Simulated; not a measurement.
TaTe:

```xyz
2
Lattice="3.6169 0.0000 0.0000 0.0000 3.6169 0.0000 0.0000 0.0000 3.6169" Properties=species:S:1:pos:R:3 pbc="T T T"
Ta    0.0000    0.0000    0.0000
Te    1.8085    1.8085    1.8085
```

The cell was built by a generator and needn't be a form met in nature.

Program: an electronic-structure code. Alike in all runs: task single point; potentials or basis all-electron PAW datasets made for the crystal; no spin polarisation; cell as given; k mesh 4 × 4 × 4; cutoff (eV) 450; smearing fermi-dirac 0.05 eV; the mesh is coarse, so values aren't converged.

**Question.** Order these runs on this cell by their pressure, lowest first.
A. level PBE0; share of exact exchange 0.25
B. level PBE with a typed share of exact exchange; share of exact exchange 0.4
C. level PBE with a typed share of exact exchange; share of exact exchange 0.1

**Answer.** B (-22.5 GPa), A (-20.4 GPa), C (-18.1 GPa).

Caveats: all runs use coarse meshes; the k mesh is thin for a metal, which can move the energy by tens of meV per atom.

Runs at the PBE level aren't shown here.

Timing: 3 timed runs behind this (inputs of 2 atoms) took 9.4 to 10 min of wall time each, on one thread of AMD EPYC 7571. Among them: PBE0 single point, 10 min. The hosts were shared, so the times are rough. The program was a development build.
